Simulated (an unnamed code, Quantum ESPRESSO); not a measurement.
# Li(100), 5 layers, one monolayer of B on hollow sites: vacuum level and surface dipole, part 4 of 6

How much energy does it take to lift an electron out of Li(100), 5 layers, one monolayer of B on hollow sites, and how far do the settings matter?

Quantum ESPRESSO 7.5; plane-wave DFT, PBE, GBRV ultrasoft pseudopotentials; geometry and cross-check by the unnamed code with PAW datasets.

So far. Step 8 (Self-consistent run: open boundaries by the effective …): The upper level is 4.543 eV against 4.540 eV from the periodic run.

**9. Self-consistent run: revPBE, GBRV ultrasoft**

The geometry stays; functional or pseudopotentials change.

Level of this step: plane-wave DFT, revPBE, GBRV ultrasoft pseudopotentials made under PBE (Quantum ESPRESSO 7.5). input_dft overrides the functional of the files.

Contents of gbrv-revpbe.in:

```
&control
  prefix = 'gbrv-revpbe'
  outdir = './out'
  pseudo_dir = './pseudo'
  calculation = 'scf'
  tprnfor = .true.
/
&system
  ibrav = 0
  nat = 6
  ntyp = 2
  ecutwfc = 40
  ecutrho = 200
  input_dft = 'revpbe'
  occupations = 'smearing'
  smearing = 'mv'
  degauss = 0.02
  assume_isolated = 'esm'
  esm_bc = 'bc1'
/
&electrons
  conv_thr = 1e-07
  mixing_beta = 0.4
  electron_maxstep = 120
  mixing_mode = 'local-TF'
/
ATOMIC_SPECIES
  Li  6.9400  li_pbe_v1.4.uspp.F.UPF
  B   10.8100  b_pbe_v1.4.uspp.F.UPF
CELL_PARAMETERS angstrom
  3.49000000000000 0.00000000000000 0.00000000000000
  0.00000000000000 3.49000000000000 0.00000000000000
  0.00000000000000 0.00000000000000 25.98000000000000
ATOMIC_POSITIONS crystal
  Li  0.000000000000 0.000000000000 -0.142222687549
  Li  0.500000000000 0.500000000000 -0.075055635949
  Li  0.000000000000 0.000000000000 -0.007888584349
  Li  0.500000000000 0.500000000000 0.057334936762
  Li  0.000000000000 0.000000000000 0.141967321818
  B   0.500000000000 0.500000000000 0.142222687549
K_POINTS automatic
  8 8 1 0 0 0
```

Command:

```bash
$ OMP_NUM_THREADS=1 mpirun -n 2 pw.x -nk 2 -in gbrv-revpbe.in > gbrv-revpbe.out
```

Output:

```text
[banner, memory and clock lines left out]
Program PWSCF v.7.5 starts
[citation notice left out]

[...]
Message from routine setup:
[...]
bravais-lattice index     =            0
     lattice parameter (alat)  =       6.5951  a.u.
     unit-cell volume          =    2135.4362 (a.u.)^3
     number of atoms/cell      =            6
     number of atomic types    =            2
     number of electrons       =        18.00
     number of Kohn-Sham states=           13
     kinetic-energy cutoff     =      40.0000  Ry
     charge density cutoff     =     200.0000  Ry
     scf convergence threshold =      1.0E-07
     mixing beta               =       0.4000
     number of iterations used =            8  local-TF  mixing
     Exchange-correlation= REVPBE
                           (   1   4   4   4   0   0   0)

     Effective Screening Medium Method
     Boundary Conditions: Vacuum-Slab-Vacuum
     total charge in unit cell        =   0.0000
     grid points for fit at edges     =        4

[...]
PseudoPot. # 1 for Li read from file:
     ./pseudo/li_pbe_v1.4.uspp.F.UPF
     Pseudo is Ultrasoft, Zval =  3.0
     Generated by new atomic code, or converted to UPF format
     Using radial grid of  751 points,  5 beta functions with:
                l(1) =   0
                l(2) =   0
                l(3) =   0
                l(4) =   1
                l(5) =   1
     Q(r) pseudized with 10 coefficients,  rinner =    1.150   1.150   1.150

     PseudoPot. # 2 for B  read from file:
     ./pseudo/b_pbe_v1.4.uspp.F.UPF
     Pseudo is Ultrasoft + core correction, Zval =  3.0
     Generated by new atomic code, or converted to UPF format
     Using radial grid of  781 points,  4 beta functions with:
                l(1) =   0
                l(2) =   0
                l(3) =   1
                l(4) =   1
     Q(r) pseudized with  8 coefficients,  rinner =    1.100   1.100   1.100

     atomic species   valence    mass     pseudopotential
     Li                3.00     6.94000     Li( 1.00)
     B                 3.00    10.81000     B ( 1.00)

      8 Sym. Ops. (no inversion) found

[...]
number of k points=    15  Marzari-Vanderbilt smearing, width (Ry)=  0.0200
[...]
Dense  grid:   101765 G-vectors     FFT dimensions: (  30,  30, 225)

     Smooth grid:    73037 G-vectors     FFT dimensions: (  27,  27, 200)

     Initial potential from superposition of free atoms

     starting charge      15.7460, renormalised to      18.0000

     negative rho (up, down):  1.628E-04 0.000E+00
     Starting wfcs are   29 randomized atomic wfcs

     Self-consistent Calculation

     iteration #  1     ecut=    40.00 Ry     beta= 0.40
     Davidson diagonalization with overlap
     ethr =  1.00E-02,  avg # of iterations =  6.1

     negative rho (up, down):  5.010E-02 0.000E+00

     total energy              =     -81.48713795 Ry
     estimated scf accuracy    <      56.65554195 Ry

     iteration #  2     ecut=    40.00 Ry     beta= 0.40
[...]
negative rho (up, down):  6.301E-01 0.000E+00

[...]
total energy              =     -68.27651001 Ry
     estimated scf accuracy    <      49.73268325 Ry

     iteration #  3     ecut=    40.00 Ry     beta= 0.40
[...]
c_bands:  2 eigenvalues not converged
     c_bands:  1 eigenvalues not converged
     c_bands:  4 eigenvalues not converged
     c_bands:  4 eigenvalues not converged
     c_bands:  4 eigenvalues not converged
     c_bands:  1 eigenvalues not converged
     c_bands:  5 eigenvalues not converged
[...]
negative rho (up, down):  3.078E-01 0.000E+00

[...]
total energy              =     -81.00330579 Ry
     estimated scf accuracy    <      31.03725115 Ry

     iteration #  4     ecut=    40.00 Ry     beta= 0.40
[...]
negative rho (up, down):  9.833E-02 0.000E+00

[...]
total energy              =     -76.09106445 Ry
     estimated scf accuracy    <      20.69688458 Ry

     iteration #  5     ecut=    40.00 Ry     beta= 0.40
[...]
c_bands:  2 eigenvalues not converged
[...]
negative rho (up, down):  9.625E-02 0.000E+00

[...]
total energy              =     -79.24108378 Ry
     estimated scf accuracy    <       7.26991927 Ry

     iteration #  6     ecut=    40.00 Ry     beta= 0.40
[...]
negative rho (up, down):  1.111E-01 0.000E+00

[...]
total energy              =     -79.52035296 Ry
     estimated scf accuracy    <       7.30370561 Ry

[...]
iteration # 51     ecut=    40.00 Ry     beta= 0.40
[...]
negative rho (up, down):  3.377E-05 0.000E+00

[...]
total energy              =     -78.70841719 Ry
     estimated scf accuracy    <       0.00000126 Ry

     iteration # 52     ecut=    40.00 Ry     beta= 0.40
[...]
negative rho (up, down):  3.304E-05 0.000E+00

[...]
total energy              =     -78.70841755 Ry
     estimated scf accuracy    <       0.00000014 Ry

     iteration # 53     ecut=    40.00 Ry     beta= 0.40
[...]
negative rho (up, down):  3.118E-05 0.000E+00

[...]
total energy              =     -78.70841768 Ry
     estimated scf accuracy    <       0.00000010 Ry

     iteration # 54     ecut=    40.00 Ry     beta= 0.40
[...]
negative rho (up, down):  2.587E-05 0.000E+00

[...]
End of self-consistent calculation

          k = 0.0000 0.0000 0.0000 (  9163 PWs)   bands (ev):

   -51.1083 -50.4825 -50.3207 -50.1928 -49.3670 -10.0748  -6.7377  -5.6416
    -4.6132  -3.3161  -1.8558  -1.8549  -1.5182

          k = 0.0000 0.1250 0.0000 (  9165 PWs)   bands (ev):

   -51.1081 -50.4823 -50.3206 -50.1927 -49.3668  -9.9716  -6.5925  -5.4989
    -4.4724  -3.2015  -2.4673  -1.7528  -1.3420

[...]
the Fermi energy is    -3.6459 ev

!    total energy              =     -78.70841751 Ry
     estimated scf accuracy    <       0.00000009 Ry
     smearing contrib. (-TS)   =      -0.00043224 Ry
     internal energy E=F+TS    =     -78.70798528 Ry

     The total energy is F=E-TS. E is the sum of the following terms:
     one-electron contribution =     518.92007412 Ry
     hartree contribution      =    -267.57266376 Ry
     xc contribution           =     -19.68290910 Ry
     ewald contribution        =    -310.37248654 Ry

     convergence has been achieved in  54 iterations

     negative rho (up, down):  2.587E-05 0.000E+00

     Forces acting on atoms (cartesian axes, Ry/au):

     atom    1 type  1   force =     0.00000000    0.00000000   -0.00167973
     atom    2 type  1   force =     0.00000000    0.00000000    0.00395662
     atom    3 type  1   force =     0.00000000    0.00000000   -0.00397866
     atom    4 type  1   force =     0.00000000    0.00000000   -0.00206389
     atom    5 type  1   force =     0.00000000    0.00000000    0.00053789
     atom    6 type  2   force =     0.00000000    0.00000000    0.00300628

     Total force =     0.006920     Total SCF correction =     0.000417

[...]
```

Numbers from this step:

- free energy: -1070.8826 eV
- Fermi energy: -3.646 eV
- vacuum line at the lower end of the cell, over the Fermi level: 2.872 eV
- vacuum line at the upper end of the cell, over the Fermi level: 4.420 eV

The potential energy, planar mean oscillates, so the rows of the table below give means over windows of 1.73 Å about each position, cut where the curve ends. Its maxima inside the range that stand out by 2 % of the span (Å: eV): -2.8: 0.599, -1.0: 0.735, 0.6: 0.300, 2.5: 2.27. Its minima: -3.7: -1.22, -2.0: -0.851, -0.1: -0.863, 1.4: -0.954, 3.7: -6.85.

Electrostatic potential energy of an electron; zero at the Fermi level. Potential energy, planar mean against z; means over each step:

| z (Å) | potential energy, planar mean (eV) |
| --- | --- |
| -12.06 | 2.87 |
| -10.33 | 2.87 |
| -8.60 | 2.87 |
| -6.87 | 2.84 |
| -5.14 | 2.00 |
| -3.41 | -0.370 |
| -1.68 | -0.127 |
| 0.05 | -0.287 |
| 1.78 | 0.369 |
| 3.51 | -2.75 |
| 5.24 | 3.40 |
| 6.97 | 4.40 |
| 8.70 | 4.42 |
| 10.43 | 4.42 |
| 12.16 | 4.42 |

The upper face goes from 4.543 eV (PBE, GBRV) to 4.420 eV, a change of -0.123 eV.

**10. Self-consistent run: PBEsol, GBRV ultrasoft**

Level of this step: plane-wave DFT, PBEsol, GBRV ultrasoft pseudopotentials (Quantum ESPRESSO 7.5).

gbrv-pbesol.in, as its differences from the input of step 9:

```diff
@@ -1,3 +1,3 @@
 &control
-  prefix = 'gbrv-revpbe'
+  prefix = 'gbrv-pbesol'
   outdir = './out'
@@ -13,3 +13,2 @@
   ecutrho = 200
-  input_dft = 'revpbe'
   occupations = 'smearing'
@@ -27,4 +26,4 @@
 ATOMIC_SPECIES
-  Li  6.9400  li_pbe_v1.4.uspp.F.UPF
-  B   10.8100  b_pbe_v1.4.uspp.F.UPF
+  Li  6.9400  li_pbesol_v1.4.uspp.F.UPF
+  B   10.8100  b_pbesol_v1.4.uspp.F.UPF
 CELL_PARAMETERS angstrom
```

Command:

```bash
$ OMP_NUM_THREADS=1 mpirun -n 2 pw.x -nk 2 -in gbrv-pbesol.in > gbrv-pbesol.out
```

Output:

```text
[banner, memory and clock lines left out]
Program PWSCF v.7.5 starts
[citation notice left out]

[...]
Message from routine setup:
[...]
bravais-lattice index     =            0
     lattice parameter (alat)  =       6.5951  a.u.
     unit-cell volume          =    2135.4362 (a.u.)^3
     number of atoms/cell      =            6
     number of atomic types    =            2
     number of electrons       =        18.00
     number of Kohn-Sham states=           13
     kinetic-energy cutoff     =      40.0000  Ry
     charge density cutoff     =     200.0000  Ry
     scf convergence threshold =      1.0E-07
     mixing beta               =       0.4000
     number of iterations used =            8  local-TF  mixing
     Exchange-correlation= SLA  PW   PSX  PSC
                           (   1   4  10   8   0   0   0)

     Effective Screening Medium Method
     Boundary Conditions: Vacuum-Slab-Vacuum
     total charge in unit cell        =   0.0000
     grid points for fit at edges     =        4

[...]
PseudoPot. # 1 for Li read from file:
     ./pseudo/li_pbesol_v1.4.uspp.F.UPF
     Pseudo is Ultrasoft, Zval =  3.0
     Generated by new atomic code, or converted to UPF format
     Using radial grid of  751 points,  5 beta functions with:
                l(1) =   0
                l(2) =   0
                l(3) =   0
                l(4) =   1
                l(5) =   1
     Q(r) pseudized with 10 coefficients,  rinner =    1.150   1.150   1.150

     PseudoPot. # 2 for B  read from file:
     ./pseudo/b_pbesol_v1.4.uspp.F.UPF
     Pseudo is Ultrasoft + core correction, Zval =  3.0
     Generated by new atomic code, or converted to UPF format
     Using radial grid of  781 points,  4 beta functions with:
                l(1) =   0
                l(2) =   0
                l(3) =   1
                l(4) =   1
     Q(r) pseudized with  8 coefficients,  rinner =    1.100   1.100   1.100

     atomic species   valence    mass     pseudopotential
     Li                3.00     6.94000     Li( 1.00)
     B                 3.00    10.81000     B ( 1.00)

      8 Sym. Ops. (no inversion) found

[...]
number of k points=    15  Marzari-Vanderbilt smearing, width (Ry)=  0.0200
[...]
Dense  grid:   101765 G-vectors     FFT dimensions: (  30,  30, 225)

     Smooth grid:    73037 G-vectors     FFT dimensions: (  27,  27, 200)

     Initial potential from superposition of free atoms

     starting charge      15.7457, renormalised to      18.0000

     negative rho (up, down):  1.629E-04 0.000E+00
     Starting wfcs are   29 randomized atomic wfcs

     Self-consistent Calculation

     iteration #  1     ecut=    40.00 Ry     beta= 0.40
     Davidson diagonalization with overlap
     ethr =  1.00E-02,  avg # of iterations =  5.5

     negative rho (up, down):  5.489E-02 0.000E+00

     total energy              =     -80.72752575 Ry
     estimated scf accuracy    <      56.63034856 Ry

     iteration #  2     ecut=    40.00 Ry     beta= 0.40
[...]
negative rho (up, down):  6.203E-01 0.000E+00

[...]
total energy              =     -67.56399326 Ry
     estimated scf accuracy    <      49.65916654 Ry

     iteration #  3     ecut=    40.00 Ry     beta= 0.40
[...]
c_bands:  4 eigenvalues not converged
     c_bands:  4 eigenvalues not converged
     c_bands:  4 eigenvalues not converged
     c_bands:  2 eigenvalues not converged
     c_bands:  5 eigenvalues not converged
[...]
negative rho (up, down):  3.275E-01 0.000E+00

[...]
total energy              =     -80.25999841 Ry
     estimated scf accuracy    <      29.89383143 Ry

     iteration #  4     ecut=    40.00 Ry     beta= 0.40
[...]
negative rho (up, down):  9.872E-02 0.000E+00

[...]
total energy              =     -75.33333674 Ry
     estimated scf accuracy    <      19.68771660 Ry

     iteration #  5     ecut=    40.00 Ry     beta= 0.40
[...]
negative rho (up, down):  1.038E-01 0.000E+00

[...]
total energy              =     -78.49115210 Ry
     estimated scf accuracy    <       6.26390830 Ry

     iteration #  6     ecut=    40.00 Ry     beta= 0.40
[...]
negative rho (up, down):  3.898E-02 0.000E+00

[...]
total energy              =     -78.09539945 Ry
     estimated scf accuracy    <       6.56598906 Ry

[...]
iteration # 39     ecut=    40.00 Ry     beta= 0.40
[...]
negative rho (up, down):  7.719E-06 0.000E+00

[...]
total energy              =     -77.91937856 Ry
     estimated scf accuracy    <       0.00000067 Ry

     iteration # 40     ecut=    40.00 Ry     beta= 0.40
[...]
c_bands:  1 eigenvalues not converged
[...]
negative rho (up, down):  9.025E-06 0.000E+00

[...]
total energy              =     -77.91937611 Ry
     estimated scf accuracy    <       0.00000051 Ry

     iteration # 41     ecut=    40.00 Ry     beta= 0.40
[...]
negative rho (up, down):  1.079E-05 0.000E+00

[...]
total energy              =     -77.91937533 Ry
     estimated scf accuracy    <       0.00000010 Ry

     iteration # 42     ecut=    40.00 Ry     beta= 0.40
[...]
c_bands:  1 eigenvalues not converged
[...]
negative rho (up, down):  2.512E-05 0.000E+00

[...]
End of self-consistent calculation

          k = 0.0000 0.0000 0.0000 (  9163 PWs)   bands (ev):

   -50.5176 -49.8621 -49.7041 -49.5520 -48.6890 -10.1471  -6.8337  -5.7495
    -4.7435  -3.4548  -1.9552  -1.9540  -1.6480

          k = 0.0000 0.1250 0.0000 (  9165 PWs)   bands (ev):

   -50.5174 -49.8618 -49.7040 -49.5519 -48.6888 -10.0435  -6.6897  -5.6074
    -4.6019  -3.3389  -2.5769  -1.8507  -1.4756

[...]
the Fermi energy is    -3.7657 ev

!    total energy              =     -77.91937550 Ry
     estimated scf accuracy    <       0.00000004 Ry
     smearing contrib. (-TS)   =      -0.00042152 Ry
     internal energy E=F+TS    =     -77.91895398 Ry

     The total energy is F=E-TS. E is the sum of the following terms:
     one-electron contribution =     519.10216024 Ry
     hartree contribution      =    -267.78925642 Ry
     xc contribution           =     -18.85937125 Ry
     ewald contribution        =    -310.37248654 Ry

     convergence has been achieved in  42 iterations

     negative rho (up, down):  2.512E-05 0.000E+00

     Forces acting on atoms (cartesian axes, Ry/au):

     atom    1 type  1   force =     0.00000000    0.00000000   -0.00053788
     atom    2 type  1   force =     0.00000000    0.00000000    0.00452426
     atom    3 type  1   force =     0.00000000    0.00000000   -0.00383436
     atom    4 type  1   force =     0.00000000    0.00000000   -0.00024349
     atom    5 type  1   force =     0.00000000    0.00000000    0.00011942
     atom    6 type  2   force =     0.00000000    0.00000000   -0.00001159

     Total force =     0.005961     Total SCF correction =     0.000216

[...]
```

Numbers from this step:

| Property | Result |
| --- | --- |
| free energy | -1060.1471 eV |
| Fermi energy | -3.766 eV |
| vacuum line at the lower end of the cell, over the Fermi level | 2.938 eV |
| vacuum line at the upper end of the cell, over the Fermi level | 4.593 eV |

Electrostatic potential energy of an electron; zero at the Fermi level. Potential energy, planar mean against z:

| z (Å) | potential energy, planar mean (eV) |
| --- | --- |
| -12.5 | 2.94 |
| -12.0 | 2.94 |
| -11.5 | 2.94 |
| -11.0 | 2.94 |
| -10.5 | 2.94 |
| -10.0 | 2.94 |
| -9.5 | 2.94 |
| -9.0 | 2.94 |
| -8.5 | 2.94 |
| -8.0 | 2.94 |
| -7.5 | 2.93 |
| -7.0 | 2.92 |
| -6.5 | 2.89 |
| -6.0 | 2.81 |
| -5.5 | 2.59 |
| -5.0 | 2.09 |
| -4.5 | 1.04 |
| -4.0 | -0.887 |
| -3.5 | -1.09 |
| -3.0 | 0.431 |
| -2.5 | 0.198 |
| -2.0 | -0.823 |
| -1.5 | -0.0872 |
| -1.0 | 0.776 |
| -0.5 | -0.494 |
| 0.0 | -0.786 |
| 0.5 | 0.306 |
| 1.0 | -0.289 |
| 1.5 | -0.811 |
| 2.0 | 0.916 |
| 2.5 | 2.38 |
| 3.0 | 0.478 |
| 3.5 | -5.91 |
| 4.0 | -4.74 |
| 4.5 | 1.44 |
| 5.0 | 3.61 |
| 5.5 | 4.31 |
| 6.0 | 4.51 |
| 6.5 | 4.57 |
| 7.0 | 4.59 |
| 7.5 | 4.59 |
| 8.0 | 4.59 |
| 8.5 | 4.59 |
| 9.0 | 4.59 |
| 9.5 | 4.59 |
| 10.0 | 4.59 |
| 10.5 | 4.59 |
| 11.0 | 4.59 |
| 11.5 | 4.59 |
| 12.0 | 4.59 |
| 12.5 | 4.59 |

The upper face goes from 4.543 eV (PBE, GBRV) to 4.593 eV, a change of +0.051 eV.

(Continued in part 5 of 6.)

[Logs are printed without paths, hosts, clocks, repeated set-up lines and the standing remarks that a program may print on its own settings, such as how far it seeks lower states.]

[Hosts, paths, dates, database ids (printed as entryN), source tags and the programs' standing remarks are cut or masked in the printed files.]

[Maps of the electrostatic potential energy from the unnamed code leave out the sawtooth potential of an applied field or a dipole correction, so their vacuum need not be flat; planar profiles and work functions include it.]
